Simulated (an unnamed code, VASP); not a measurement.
# BPH (zigzag BP ribbon N=2 H edges) in two plane-wave programs, part 2 of 2

One calculation is typed for both programs; each brings its own data sets. How far apart do they land? The cell is taken from a series of runs on this material, whose earlier steps may have relaxed, scaled, displaced or heated it; both programs get it as it stands.

VASP 6.6.1 and the unnamed code.

So far: The starting structure; the unnamed code: single point, PBE; VASP: single point, PBE; Differences; VASP: single point, LDA.

## (6) the unnamed code: single point, LDA

Level of this step: the unnamed code beside VASP: Kohn-Sham DFT, plane waves, LDA (unnamed code).

The same cell, functional (in two slightly different forms), mesh and smearing now go to the unnamed code, which takes its cutoff from its data sets.

The cell is taken from a series of runs on this material, whose earlier steps may have relaxed, scaled, displaced or heated it; both programs get it as it stands.

File input.yaml:

```yaml
crystal:
  lattice:
    - [13.25, 0.0, 0.0]
    - [0.0, 7.0, 0.0]
    - [0.0, 0.0, 3.2271914397]
  atoms:
    - { symbol: H, position: [0.263047803, 0.5, 0.0] }
    - { symbol: B, position: [0.353298496, 0.5, 0.0] }
    - { symbol: P, position: [0.628649496, 0.5, 0.0] }
    - { symbol: H, position: [0.735109883, 0.5, 0.0] }
    - { symbol: P, position: [0.421757405, 0.5, 0.5] }
    - { symbol: B, position: [0.563419935, 0.5, 0.5] }
kpoints:
  mp_grid: { grid: [1, 1, 19] }
  band_path: { path: ["Γ", Z], npoints: 50 }
scf:
  occupations: { method: fermi_dirac, width: 0.05 }
hamiltonian:
  xc: lda
```

Launch:

```
$ dft run input.yaml --threads 4 --pin off --max-ram 16384MiB --backend cpu --events-out ev --progress --plain --runs-dir out
```

Numbers of over 12 decimals in the logs are rounded to 6 here.

The log of the run:

```text
[...]
Crystal: 6 atoms, lattice volume = 299.322 Å³
Basis set: ecut = 420 eV, 5877 PW (Γ)
Bands: 15, of which v1, the nominal top of the filled ones, is band 9 counted from 1 (8 counted from 0)
Symmetry: 4 space group operations
[...]
k-points: 10 of 19
[...]
--- Band table (eV; the first three rows and the last of 10) ---
  k-point 0: bands = [... 5 lower, -6.0217, -5.3068, -4.8327, -4.6381, 0.1647, 0.3524, 0.9965, 1.3002, ... 2 higher]
  k-point 1: bands = [... 5 lower, -6.1467, -5.3138, -4.9964, -4.6041, 0.1606, 0.5660, 1.0267, 1.3241, ... 2 higher]
  k-point 2: bands = [... 5 lower, -6.0447, -5.4239, -5.3481, -4.5026, 0.1385, 1.0519, 1.1333, 1.3858, ... 2 higher]
  k-point 9: bands = [... 5 lower, -6.9681, -6.5112, -3.7869, -2.9373, -1.5526, -0.7342, 0.9571, 1.2126, ... 2 higher]
[key lines of the parts left out:]
SCF converged after 8 iterations
Free energy (F): -1781.565634 eV
Fermi energy:    -2.238049 eV
```

Run time: 5.3 s. Hardware: 4 threads of Arm Neoverse V1, shared host; peak memory 0.46 GiB.

## (7) Differences

What differs besides the data sets and the points named for the pairs above, as far as they apply: VASP's log shows a relativistic correction to its local exchange, the unnamed code's none. Total energies have different zeros and are not compared.

Both answers:

```csv
quantity,unnamed code,VASP,difference
gap on the k mesh (eV),1.306,1.315,-0.009
```

A gap on the mesh is an upper bound, since the band edges may lie between its points.

## (8) VASP: single point, PBEsol

With cell and atoms fixed, the geometry can't cause a difference; cores, projectors, grids and the points listed under the comparison can.

File INCAR:

```
SYSTEM = BPH
PREC = Accurate
ENCUT = 420
EDIFF = 1E-06
NELM = 120
ISMEAR = -1
SIGMA = 0.05
LREAL = .FALSE.
ALGO = Normal
GGA = PS
NBANDS = 15
LORBIT = 11
LWAVE = .FALSE.
LCHARG = .FALSE.
ISIF = 2
LASPH = .TRUE.
GGA_COMPAT = .FALSE.
EFERMI = MIDGAP
KPAR = 2
```

File POSCAR:

```
BPH
1.0
   13.2500000000      0.0000000000      0.0000000000
    0.0000000000      7.0000000000      0.0000000000
    0.0000000000      0.0000000000      3.2271914397
H B P
2 2 2
Direct
    0.2630478030      0.5000000000      0.0000000000
    0.7351098830      0.5000000000      0.0000000000
    0.3532984960      0.5000000000      0.0000000000
    0.5634199350      0.5000000000      0.5000000000
    0.6286494960      0.5000000000      0.0000000000
    0.4217574050      0.5000000000      0.5000000000
```

File KPOINTS:

```
Automatic mesh
0
Gamma
1 1 19
0 0 0
```

Potentials, in the order of the species: H, B and P (PBE family, release 64).

Launch:

```
$ mpirun -np 2 vasp_std
```

The log of the run:

```text
[banner, memory and clock lines left out]
running    2 mpi-ranks, on    1 nodes
[...]
[... a notice as in an earlier step ...]

 LDA part: xc-table for (Slater+PW92), standard interpolation
 POSCAR, INCAR and KPOINTS ok, starting setup
[...]
entering main loop
       N       E                     dE             d eps       ncg     rms          rms(c)
DAV:   1     0.919803659978E+02    0.91980E+02   -0.52269E+03   300   0.707E+02
DAV:   2    -0.202323409698E+02   -0.11221E+03   -0.10317E+03   446   0.144E+02
DAV:   3    -0.335226015413E+02   -0.13290E+02   -0.13210E+02   405   0.603E+01
DAV:   4    -0.338043907827E+02   -0.28179E+00   -0.28074E+00   391   0.104E+01
[...]
DAV:  19    -0.313739945153E+02   -0.68236E-05   -0.75609E-07   341   0.461E-03    0.105E-03
DAV:  20    -0.313739980689E+02   -0.35536E-05   -0.36994E-07   304   0.313E-03    0.113E-03
DAV:  21    -0.313739998646E+02   -0.17956E-05   -0.25830E-07   299   0.187E-03    0.349E-04
   1 F= -.31374000E+02 E0= -.31374000E+02  d E =-.608893E-06
```

Parts of OUTCAR (step 8):

```text
  Total       -0.3543423      0.3291687     -0.9571251      0.0000000      0.0000000      0.0000000
  in kB       -1.8966836      1.7619371     -5.1231921      0.0000000      0.0000000      0.0000000
  external PRESSURE =      -1.7526462 kB  Pullay stress =       0.0000000 kB

 POSITION                                       TOTAL-FORCE (eV/Angst)
 -----------------------------------------------------------------------------------
      3.48538      3.50000      0.00000        -0.126740      0.000000      0.000000
      9.74021      3.50000      0.00000         0.048737      0.000000      0.000000
      4.68121      3.50000      0.00000         0.228882      0.000000      0.000000
      7.46531      3.50000      1.61360        -0.017905      0.000000      0.000000
      8.32961      3.50000      0.00000        -0.173790      0.000000      0.000000
      5.58829      3.50000      1.61360         0.040816      0.000000      0.000000
 -----------------------------------------------------------------------------------
    total drift:                               -0.000090     -0.000000      0.000000

  FREE ENERGIE OF THE ION-ELECTRON SYSTEM (eV)
  ---------------------------------------------------
  free  energy   TOTEN  =       -31.3740000943 eV

  energy  without entropy=      -31.3739994854  energy(sigma->0) =      -31.37399979

[... 2 parts as in an earlier step ...]

[... 1 further part left out ...]
[key lines of the parts left out:]
E-fermi :  -2.3930
```

## (9) the unnamed code: single point, PBEsol

The same cell, functional, mesh and smearing now go to the unnamed code, which takes its cutoff from its data sets.

The cell is taken from a series of runs on this material, whose earlier steps may have relaxed, scaled, displaced or heated it; both programs get it as it stands.

input.yaml, as its differences from that of step 6:

```diff
@@ -18,2 +18,2 @@
 hamiltonian:
-  xc: lda
+  xc: pbesol
```

Launch:

```
$ dft run input.yaml --threads 4 --pin off --max-ram 16384MiB --backend cpu --events-out ev --progress --plain --runs-dir out
```

The log of the run:

```text
[...]
Crystal: 6 atoms, lattice volume = 299.322 Å³
Basis set: ecut = 420 eV, 5877 PW (Γ)
Bands: 15, of which v1, the nominal top of the filled ones, is band 9 counted from 1 (8 counted from 0)
Symmetry: 4 space group operations
[...]
k-points: 10 of 19
[...]
--- Band table (eV; the first three rows and the last of 10) ---
  k-point 0: bands = [... 5 lower, -5.8685, -5.1810, -4.6775, -4.4986, 0.3581, 0.4855, 1.1409, 1.4433, ... 2 higher]
  k-point 1: bands = [... 5 lower, -6.0065, -5.1880, -4.8437, -4.4646, 0.3530, 0.7027, 1.1702, 1.4776, ... 2 higher]
  k-point 2: bands = [... 5 lower, -5.9045, -5.2780, -5.2216, -4.3630, 0.3279, 1.1893, 1.2861, 1.5584, ... 2 higher]
  k-point 9: bands = [... 5 lower, -6.8261, -6.4103, -3.6496, -2.8027, -1.3819, -0.5763, 1.0933, 1.4253, ... 2 higher]
[key lines of the parts left out:]
SCF converged after 8 iterations
Free energy (F): -1815.902093 eV
Fermi energy:    -2.086300 eV
```

Run time: 5.2 s. Hardware: 4 threads of Arm Neoverse V1, shared host; peak memory 0.47 GiB.

## (10) Differences

What differs besides the data sets and the points named for the pairs above, as far as they apply: the unnamed code makes its cores anew for this functional, VASP keeps those of its PBE data sets. Total energies have different zeros and are not compared.

Compared:

```csv
quantity,unnamed code,VASP,difference
gap on the k mesh (eV),1.343,1.353,-0.010
```

A gap on the mesh is an upper bound, since the band edges may lie between its points.

## (11) What came out

| Property | Result |
| --- | --- |
| difference in gap on the k mesh (single point, PBE) | -0.0097 eV |
| difference in gap on the k mesh (single point, LDA) | -0.0086 eV |
| difference in gap on the k mesh (single point, PBEsol) | -0.010 eV |

**Reading.** The difference in gap on the k mesh is -0.010 eV (single point, PBEsol), within the 0.08 eV picked in this series as the mark of a large difference. 4 further pairs of this series are not shown here. Such differences can come from data sets, numerical settings and the points named under the comparisons, not from the functional's error against experiment.

[Lines on the potential files, build, host, timing and source positions are cut from VASP's logs without a mark.]

[Logs are printed without paths, hosts, clocks, repeated set-up lines and the standing remarks that a program may print on its own settings, such as how far it seeks lower states.]

[Hosts, paths, dates, database ids (printed as entryN), source tags and the programs' standing remarks are cut or masked in the printed files.]

[VASP runs that did not converge can be left out without a line of their own.]
